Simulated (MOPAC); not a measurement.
# AlP at PM7: moving one setting at a time

Aim: start from a run with usual settings and see what each changed setting does to the results.

Computed with MOPAC 23.2.5 (PM7, atoms fixed, no spin polarisation, unless a step's input says otherwise).

**1. The starting structure**

Symmetry: P6_3mc, No. 186, hexagonal system. Conventional cell: a = 3.867 Å, b = 3.867 Å, c = 6.352 Å, α = 90.00°, β = 90.00°, γ = 120.00°. Al (site symmetry 3m) is surrounded by 4 P at 2.37 to 2.38 Å. P (site symmetry 3m) has 4 Al at 2.37 to 2.38 Å as nearest neighbours.

Coordinates:

```cif
data_structure
_symmetry_space_group_name_H-M 'P 1'
_symmetry_Int_Tables_number 1
_cell_length_a 3.8666
_cell_length_b 3.8666
_cell_length_c 6.3521
_cell_angle_alpha 90.000
_cell_angle_beta 90.000
_cell_angle_gamma 120.000
_cell_volume 82.24
loop_
_atom_site_label
_atom_site_type_symbol
_atom_site_fract_x
_atom_site_fract_y
_atom_site_fract_z
_atom_site_occupancy
Al1 Al 0.33333 0.66667 0.00016 1
Al2 Al 0.66667 0.33333 0.50016 1
P1 P 0.33333 0.66667 0.37484 1
P2 P 0.66667 0.33333 0.87484 1
```

The structure type (wurtzite) is imposed and need not be the compound's stable one.

**2. The reference run**

The gap of PM6 and PM7 is a difference of Hartree-Fock-like orbital energies, with no screening; it often comes out too large, and it hangs on the parameters.

Input file run.mop:

```
PM7 1SCF GRADIENTS AUX(PRECISION=6) THREADS=1
crystal as a cluster of 3x3x2 conventional cells

Al 0.000000 1 2.232364 1 0.001042 1
Al 1.933284 1 1.116182 1 3.177098 1
P 0.000000 1 2.232364 1 2.381001 1
P 1.933284 1 1.116182 1 5.557057 1
Al 0.000000 1 2.232364 1 6.353155 1
Al 1.933284 1 1.116182 1 9.529211 1
P 0.000000 1 2.232364 1 8.733114 1
P 1.933284 1 1.116182 1 11.909170 1
Al -1.933284 1 5.580909 1 0.001042 1
Al 0.000000 1 4.464728 1 3.177098 1
P -1.933284 1 5.580909 1 2.381001 1
P 0.000000 1 4.464728 1 5.557057 1
Al -1.933284 1 5.580909 1 6.353155 1
Al 0.000000 1 4.464728 1 9.529211 1
P -1.933284 1 5.580909 1 8.733114 1
P 0.000000 1 4.464728 1 11.909170 1
Al -3.866567 1 8.929455 1 0.001042 1
Al -1.933284 1 7.813273 1 3.177098 1
P -3.866567 1 8.929455 1 2.381001 1
P -1.933284 1 7.813273 1 5.557057 1
Al -3.866567 1 8.929455 1 6.353155 1
Al -1.933284 1 7.813273 1 9.529211 1
P -3.866567 1 8.929455 1 8.733114 1
P -1.933284 1 7.813273 1 11.909170 1
Al 3.866567 1 2.232364 1 0.001042 1
Al 5.799851 1 1.116182 1 3.177098 1
P 3.866567 1 2.232364 1 2.381001 1
P 5.799851 1 1.116182 1 5.557057 1
Al 3.866567 1 2.232364 1 6.353155 1
Al 5.799851 1 1.116182 1 9.529211 1
P 3.866567 1 2.232364 1 8.733114 1
P 5.799851 1 1.116182 1 11.909170 1
Al 1.933284 1 5.580909 1 0.001042 1
Al 3.866567 1 4.464728 1 3.177098 1
P 1.933284 1 5.580909 1 2.381001 1
P 3.866567 1 4.464728 1 5.557057 1
Al 1.933284 1 5.580909 1 6.353155 1
Al 3.866567 1 4.464728 1 9.529211 1
P 1.933284 1 5.580909 1 8.733114 1
P 3.866567 1 4.464728 1 11.909170 1
Al 0.000000 1 8.929455 1 0.001042 1
Al 1.933284 1 7.813273 1 3.177098 1
P 0.000000 1 8.929455 1 2.381001 1
P 1.933284 1 7.813273 1 5.557057 1
Al 0.000000 1 8.929455 1 6.353155 1
Al 1.933284 1 7.813273 1 9.529211 1
P 0.000000 1 8.929455 1 8.733114 1
P 1.933284 1 7.813273 1 11.909170 1
Al 7.733135 1 2.232364 1 0.001042 1
Al 9.666419 1 1.116182 1 3.177098 1
P 7.733135 1 2.232364 1 2.381001 1
P 9.666419 1 1.116182 1 5.557057 1
Al 7.733135 1 2.232364 1 6.353155 1
Al 9.666419 1 1.116182 1 9.529211 1
P 7.733135 1 2.232364 1 8.733114 1
P 9.666419 1 1.116182 1 11.909170 1
Al 5.799851 1 5.580909 1 0.001042 1
Al 7.733135 1 4.464728 1 3.177098 1
P 5.799851 1 5.580909 1 2.381001 1
P 7.733135 1 4.464728 1 5.557057 1
Al 5.799851 1 5.580909 1 6.353155 1
Al 7.733135 1 4.464728 1 9.529211 1
P 5.799851 1 5.580909 1 8.733114 1
P 7.733135 1 4.464728 1 11.909170 1
Al 3.866567 1 8.929455 1 0.001042 1
Al 5.799851 1 7.813273 1 3.177098 1
P 3.866567 1 8.929455 1 2.381001 1
P 5.799851 1 7.813273 1 5.557057 1
Al 3.866567 1 8.929455 1 6.353155 1
Al 5.799851 1 7.813273 1 9.529211 1
P 3.866567 1 8.929455 1 8.733114 1
P 5.799851 1 7.813273 1 11.909170 1
Tv 11.599702 1 0.000000 1 0.000000 1
Tv -5.799851 1 10.045637 1 0.000000 1
Tv 0.000000 1 0.000000 1 12.704226 1
```

Run with:

```bash
$ mopac run.mop
```

The log of the run, cut to the lines that bear on the results:

```text
[...]
           Empirical Formula: Al36 P36  =    72 atoms
[...]
     SCF FIELD WAS ACHIEVED
[...]
                                                       MOPAC v23.2.5 Linux
          FINAL HEAT OF FORMATION =      -1984.78265 KCAL/MOL =   -8304.33059 KJ/MOL
          H.o.F. per unit cell    =        -55.13285 KCAL, for 36 unit cells, unit cell = Al1 P1
          GRADIENT NORM           =        374.40548          =       44.12411 PER ATOM
          IONIZATION POTENTIAL    =         15.342381 EV
          HOMO LUMO ENERGIES (EV) =        -15.342-10.082
          NO. OF FILLED LEVELS    =        144
          MOLECULAR WEIGHT        =       2086.3908         POINT GROUP:  Cs
          VOLUME OF UNIT CELL     =       1480.378 CUBIC ANGSTROMS
          DENSITY                 =          2.340 GRAMS/CC
                              A   =         11.600 ANGSTROMS
                              B   =         11.600 ANGSTROMS
                              C   =         12.704 ANGSTROMS
[...]
                             CARTESIAN COORDINATES
   1   Al        0.000000000     2.232364000     0.001042000
   2   Al        1.933284000     1.116182000     3.177098000
   3    P        0.000000000     2.232364000     2.381001000
   4    P        1.933284000     1.116182000     5.557057000
   5   Al        0.000000000     2.232364000     6.353155000
   6   Al        1.933284000     1.116182000     9.529211000
   7    P        0.000000000     2.232364000     8.733114000
   8    P        1.933284000     1.116182000    11.909170000
   9   Al       -1.933284000     5.580909000     0.001042000
  10   Al        0.000000000     4.464728000     3.177098000
  11    P       -1.933284000     5.580909000     2.381001000
  12    P        0.000000000     4.464728000     5.557057000
  13   Al       -1.933284000     5.580909000     6.353155000
[...]
              NET ATOMIC CHARGES AND DIPOLE CONTRIBUTIONS
  ATOM NO.   TYPE          CHARGE      No. of ELECS.   s-Pop       p-Pop       d-Pop
    1         Al           0.597479        2.4025     0.23802     1.33180     0.83270
    2         Al           0.597490        2.4025     0.23804     1.33177     0.83270
    3          P          -0.597486        5.5975     1.53243     3.98041     0.08464
    4          P          -0.597543        5.5975     1.53243     3.98047     0.08464
    5         Al           0.597485        2.4025     0.23802     1.33180     0.83269
    6         Al           0.597488        2.4025     0.23803     1.33178     0.83270
    7          P          -0.597507        5.5975     1.53243     3.98043     0.08464
    8          P          -0.597517        5.5975     1.53243     3.98044     0.08464
    9         Al           0.597497        2.4025     0.23800     1.33180     0.83270
   10         Al           0.597472        2.4025     0.23798     1.33185     0.83270
   11          P          -0.597422        5.5974     1.53243     3.98035     0.08464
   12          P          -0.597426        5.5974     1.53242     3.98036     0.08464
[...]
 * JOB ENDED NORMALLY *
[...]
```

Wall time 24 s (1 thread of Arm Neoverse N1, shared host); peak memory 0.13 GiB.

Gap 5.26 eV. The 72 atoms of the cluster fold only a few k-points onto the zone centre, so gap and energy may not be converged in the cluster's size.

**3. Change: method = RM1**

run.mop: that of step 2 with these lines changed.

```diff
@@ -1,2 +1,2 @@
-PM7 1SCF GRADIENTS AUX(PRECISION=6) THREADS=1
+RM1 1SCF GRADIENTS AUX(PRECISION=6) THREADS=1
 crystal as a cluster of 3x3x2 conventional cells
```

Run with:

```bash
$ mopac run.mop
```

The log of the run:

```text
[... start of the log left out ...]
    64         P          7.7331      4.4647     11.9092
    65        Al          3.8666      8.9295      0.0010
    66        Al          5.7999      7.8133      3.1771
    67         P          3.8666      8.9295      2.3810
    68         P          5.7999      7.8133      5.5571
    69        Al          3.8666      8.9295      6.3532
    70        Al          5.7999      7.8133      9.5292
    71         P          3.8666      8.9295      8.7331
    72         P          5.7999      7.8133     11.9092

 DATA ARE NOT AVAILABLE FOR ELEMENT NO. 13
  P: (RM1): G.B. ROCHA, R.O. FREIRE, A.M.SIMAS, J.J.P. STEWART, J. COMP. CHEM. 27, 1101 (2006)

          SOME ELEMENTS HAVE BEEN SPECIFIED FOR WHICH
          NO PARAMETERS ARE AVAILABLE.  CALCULATION STOPPED.

          Parameters for some elements are missing

           Empirical Formula: Al36 P36  =    72 atoms

 ******************************************************************************
 *                                                                            *
 *     Error and normal termination messages reported in this calculation     *
 *                                                                            *
 * Parameters for some elements are missing                                   *
 * JOB ENDED NORMALLY                                                         *
 *                                                                            *
 ******************************************************************************

 TOTAL JOB TIME:             0.01 SECONDS

 == MOPAC DONE ==
```

It took 0.07 s on 1 thread of Arm Neoverse N1, shared host; peak memory 0.014 GiB.

The program refused the job: «Parameters for some elements are missing».

**4. Change: method = AM1**

run.mop: that of step 3 with these lines changed.

```diff
@@ -1,2 +1,2 @@
-RM1 1SCF GRADIENTS AUX(PRECISION=6) THREADS=1
+AM1 1SCF GRADIENTS AUX(PRECISION=6) THREADS=1
 crystal as a cluster of 3x3x2 conventional cells
```

Run with:

```bash
$ mopac run.mop
```

The log of the run, cut to the lines that bear on the results:

```text
[...]
           Empirical Formula: Al36 P36  =    72 atoms
[...]
     SCF FIELD WAS ACHIEVED
[...]
                                                       MOPAC v23.2.5 Linux
          FINAL HEAT OF FORMATION =      -1145.98478 KCAL/MOL =   -4794.80030 KJ/MOL
          H.o.F. per unit cell    =        -31.83291 KCAL, for 36 unit cells, unit cell = Al1 P1
          GRADIENT NORM           =        369.63977          =       43.56247 PER ATOM
          IONIZATION POTENTIAL    =          6.635215 EV
          HOMO LUMO ENERGIES (EV) =         -6.635 -1.603
          NO. OF FILLED LEVELS    =        144
          MOLECULAR WEIGHT        =       2086.3908         POINT GROUP:  Cs
          VOLUME OF UNIT CELL     =       1480.378 CUBIC ANGSTROMS
          DENSITY                 =          2.340 GRAMS/CC
                              A   =         11.600 ANGSTROMS
                              B   =         11.600 ANGSTROMS
                              C   =         12.704 ANGSTROMS
[...]
              NET ATOMIC CHARGES AND DIPOLE CONTRIBUTIONS
  ATOM NO.   TYPE          CHARGE      No. of ELECS.   s-Pop       p-Pop
    1         Al           1.447807        1.5522     0.76065     0.79155
    2         Al           1.448035        1.5520     0.76053     0.79143
    3          P          -1.447707        6.4477     1.84353     4.60417
    4          P          -1.448129        6.4481     1.84353     4.60460
    5         Al           1.447868        1.5521     0.76065     0.79148
    6         Al           1.447962        1.5520     0.76061     0.79143
    7          P          -1.447705        6.4477     1.84354     4.60416
    8          P          -1.448024        6.4480     1.84353     4.60450
    9         Al           1.447323        1.5527     0.76087     0.79181
   10         Al           1.447168        1.5528     0.76094     0.79189
   11          P          -1.447315        6.4473     1.84353     4.60378
   12          P          -1.447034        6.4470     1.84354     4.60349
[...]
 * JOB ENDED NORMALLY *
[...]
```

Wall time 6.5 s (1 thread of Arm Neoverse N1, shared host); peak memory 0.025 GiB.

Totals of another method or basis aren't compared here.

**5. Change: CUTOFP = 40**

run.mop: that of step 4 with these lines changed.

```diff
@@ -1,2 +1,2 @@
-AM1 1SCF GRADIENTS AUX(PRECISION=6) THREADS=1
+PM7 1SCF CUTOFP=40 GRADIENTS AUX(PRECISION=6) THREADS=1
 crystal as a cluster of 3x3x2 conventional cells
```

Run with:

```bash
$ mopac run.mop
```

The log of the run, cut to the lines that bear on the results:

```text
[...]
           Empirical Formula: Al36 P36  =    72 atoms
[...]
     SCF FIELD WAS ACHIEVED
[...]
                                                       MOPAC v23.2.5 Linux
          FINAL HEAT OF FORMATION =      -1990.23341 KCAL/MOL =   -8327.13658 KJ/MOL
          H.o.F. per unit cell    =        -55.28426 KCAL, for 36 unit cells, unit cell = Al1 P1
          GRADIENT NORM           =        393.59724          =       46.38588 PER ATOM
          IONIZATION POTENTIAL    =         15.364389 EV
          HOMO LUMO ENERGIES (EV) =        -15.364-10.094
          NO. OF FILLED LEVELS    =        144
          MOLECULAR WEIGHT        =       2086.3908         POINT GROUP:  Cs
          VOLUME OF UNIT CELL     =       1480.378 CUBIC ANGSTROMS
          DENSITY                 =          2.340 GRAMS/CC
                              A   =         11.600 ANGSTROMS
                              B   =         11.600 ANGSTROMS
                              C   =         12.704 ANGSTROMS
[...]
              NET ATOMIC CHARGES AND DIPOLE CONTRIBUTIONS
  ATOM NO.   TYPE          CHARGE      No. of ELECS.   s-Pop       p-Pop       d-Pop
    1         Al           0.599899        2.4001     0.23766     1.32965     0.83279
    2         Al           0.599909        2.4001     0.23768     1.32962     0.83279
    3          P          -0.599906        5.5999     1.53255     3.98274     0.08461
    4          P          -0.599963        5.6000     1.53255     3.98280     0.08461
    5         Al           0.599905        2.4001     0.23767     1.32964     0.83279
    6         Al           0.599907        2.4001     0.23768     1.32963     0.83279
    7          P          -0.599927        5.5999     1.53255     3.98277     0.08461
    8          P          -0.599938        5.5999     1.53255     3.98277     0.08461
    9         Al           0.599917        2.4001     0.23765     1.32964     0.83279
   10         Al           0.599892        2.4001     0.23762     1.32969     0.83279
   11          P          -0.599842        5.5998     1.53254     3.98268     0.08461
   12          P          -0.599845        5.5998     1.53254     3.98269     0.08462
[...]
 * JOB ENDED NORMALLY *
[...]
```

Run time: 33 s. Hardware: 1 thread of Arm Neoverse N1, shared host; peak memory 0.13 GiB.

Against the reference run the gap moves by +0.01 eV and the energy by -3.3 meV/atom.

**6. Change: method = MNDO**

run.mop: that of step 5 with these lines changed.

```diff
@@ -1,2 +1,2 @@
-PM7 1SCF CUTOFP=40 GRADIENTS AUX(PRECISION=6) THREADS=1
+MNDO 1SCF GRADIENTS AUX(PRECISION=6) THREADS=1
 crystal as a cluster of 3x3x2 conventional cells
```

Run with:

```bash
$ mopac run.mop
```

The log of the run, cut to the lines that bear on the results:

```text
[...]
           Empirical Formula: Al36 P36  =    72 atoms
[...]
     SCF FIELD WAS ACHIEVED
[...]
                                                       MOPAC v23.2.5 Linux
          FINAL HEAT OF FORMATION =       -684.83870 KCAL/MOL =   -2865.36511 KJ/MOL
          H.o.F. per unit cell    =        -19.02330 KCAL, for 36 unit cells, unit cell = Al1 P1
          GRADIENT NORM           =        835.14868          =       98.42322 PER ATOM
          IONIZATION POTENTIAL    =          6.476622 EV
          HOMO LUMO ENERGIES (EV) =         -6.477  0.032
          NO. OF FILLED LEVELS    =        144
          MOLECULAR WEIGHT        =       2086.3908         POINT GROUP:  Cs
          VOLUME OF UNIT CELL     =       1480.378 CUBIC ANGSTROMS
          DENSITY                 =          2.340 GRAMS/CC
                              A   =         11.600 ANGSTROMS
                              B   =         11.600 ANGSTROMS
                              C   =         12.704 ANGSTROMS
[...]
              NET ATOMIC CHARGES AND DIPOLE CONTRIBUTIONS
  ATOM NO.   TYPE          CHARGE      No. of ELECS.   s-Pop       p-Pop
    1         Al           1.302493        1.6975     0.77696     0.92055
    2         Al           1.302638        1.6974     0.77689     0.92047
    3          P          -1.302449        6.3024     1.72160     4.58085
    4          P          -1.302713        6.3027     1.72153     4.58118
    5         Al           1.302504        1.6975     0.77697     0.92052
    6         Al           1.302598        1.6974     0.77694     0.92046
    7          P          -1.302429        6.3024     1.72161     4.58082
    8          P          -1.302653        6.3027     1.72155     4.58111
    9         Al           1.302194        1.6978     0.77709     0.92071
   10         Al           1.302090        1.6979     0.77712     0.92079
   11          P          -1.302159        6.3022     1.72165     4.58050
   12          P          -1.301951        6.3020     1.72171     4.58024
[...]
 * JOB ENDED NORMALLY *
[...]
```

It took 5.1 s on 1 thread of Arm Neoverse N1, shared host; peak memory 0.025 GiB.

Totals of another method or basis aren't compared here.

**7. Change: ITRY = 3**

run.mop: that of step 6 with these lines changed.

```diff
@@ -1,2 +1,2 @@
-MNDO 1SCF GRADIENTS AUX(PRECISION=6) THREADS=1
+PM7 1SCF ITRY=3 GRADIENTS AUX(PRECISION=6) THREADS=1
 crystal as a cluster of 3x3x2 conventional cells
```

Run with:

```bash
$ mopac run.mop
```

The log of the run:

```text
[... start of the log left out ...]
    62      Al          7.73313500  *   4.46472800  *   9.52921100  *
    63       P          5.79985100  *   5.58090900  *   8.73311400  *
    64       P          7.73313500  *   4.46472800  *  11.90917000  *
    65      Al          3.86656700  *   8.92945500  *   0.00104200  *
    66      Al          5.79985100  *   7.81327300  *   3.17709800  *
    67       P          3.86656700  *   8.92945500  *   2.38100100  *
    68       P          5.79985100  *   7.81327300  *   5.55705700  *
    69      Al          3.86656700  *   8.92945500  *   6.35315500  *
    70      Al          5.79985100  *   7.81327300  *   9.52921100  *
    71       P          3.86656700  *   8.92945500  *   8.73311400  *
    72       P          5.79985100  *   7.81327300  *  11.90917000  *
    73      Tv         11.59970200  *   0.00000000  *   0.00000000  *
    74      Tv         -5.79985100  *  10.04563700  *   0.00000000  *
    75      Tv          0.00000000  *   0.00000000  *  12.70422600  *

          THE SCF CALCULATION FAILED.

          UNABLE TO ACHIEVE SELF-CONSISTENCE

 ******************************************************************************
 *                                                                            *
 *     Error and normal termination messages reported in this calculation     *
 *                                                                            *
 * THE SCF CALCULATION FAILED.                                                *
 * UNABLE TO ACHIEVE SELF-CONSISTENCE                                         *
 * JOB ENDED NORMALLY                                                         *
 *                                                                            *
 ******************************************************************************

 TOTAL JOB TIME:             5.20 SECONDS

 == MOPAC DONE ==
```

Run time: 5.5 s. Hardware: 1 thread of Arm Neoverse N1, shared host; peak memory 0.13 GiB.

The run did not converge: «UNABLE TO ACHIEVE SELF-CONSISTENCE».

**8. Change: cluster = 1x1x1**

Input file run.mop:

```
PM7 1SCF GRADIENTS AUX(PRECISION=6) THREADS=1
crystal as a cluster of 1x1x1 conventional cells

Al -0.000000 1 2.232364 1 0.001042 1
Al 1.933284 1 1.116182 1 3.177098 1
P -0.000000 1 2.232364 1 2.381001 1
P 1.933284 1 1.116182 1 5.557057 1
Tv 3.866567 1 0.000000 1 0.000000 1
Tv -1.933284 1 3.348546 1 0.000000 1
Tv 0.000000 1 0.000000 1 6.352113 1
```

Run with:

```bash
$ mopac run.mop
```

The log of the run:

```text
[... start of the log left out ...]
     2        Al          1.9333      1.1162      3.1771
     3         P         -0.0000      2.2324      2.3810
     4         P          1.9333      1.1162      5.5571

 General Reference for PM7:
 "Optimization of Parameters for Semiempirical Methods VI: More Modifications to the
 NDDO Approximations and Re-optimization of Parameters", J. J. P. Stewart, J. Mol. Mod., 1:32, 19 (2013)

           Empirical Formula: Al2 P2  =     4 atoms

          Translation vector length 1:    3.867 Angstroms
          Translation vector length 2:    3.867 Angstroms
          Translation vector length 3:    6.352 Angstroms

          Distance between faces 2 and 3 is unreasonably small: 3.349 Angstroms, min: 4.000
          Distance between faces 1 and 3 is unreasonably small: 3.349 Angstroms, min: 4.000

          One or more translation vectors are unreasonably small
          To over-ride this safety check, add keyword 'GEO-OK'

 ******************************************************************************
 *                                                                            *
 *     Error and normal termination messages reported in this calculation     *
 *                                                                            *
 * One or more translation vectors are unreasonably small                     *
 * JOB ENDED NORMALLY                                                         *
 *                                                                            *
 ******************************************************************************

 TOTAL JOB TIME:             0.01 SECONDS

 == MOPAC DONE ==
```

Run time: 0.07 s. Hardware: 1 thread of Arm Neoverse N1, shared host; peak memory 0.014 GiB.

The program refused the job.

**9. Results**

| change | ends | gap (eV) | energy (meV/atom) | pressure (GPa) | time |
| --- | --- | --- | --- | --- | --- |
| none | converged | 5.26 | 0 | – | 24 s |
| method = RM1 | refused | – | – | – | 0.07 s |
| method = AM1 | converged | -0.23 | – | – | 6.5 s |
| CUTOFP = 40 | converged | +0.01 | -3.3 | – | 33 s |
| method = MNDO | converged | +1.25 | – | – | 5.1 s |
| ITRY = 3 | not converged | – | – | – | 5.5 s |
| cluster = 1x1x1 | refused | – | – | – | 0.07 s |

The first row holds values, the others changes from it. Keys are the program's: temperature in eV (tblite) or K (CP2K), cutoffs in Ry, CUTOFP in Å. CUTOFP = 40 moves the energy by -3.3 meV/atom. 3 of the 6 changes gave no result. The changed runs test settings; they are no properties of the crystal.
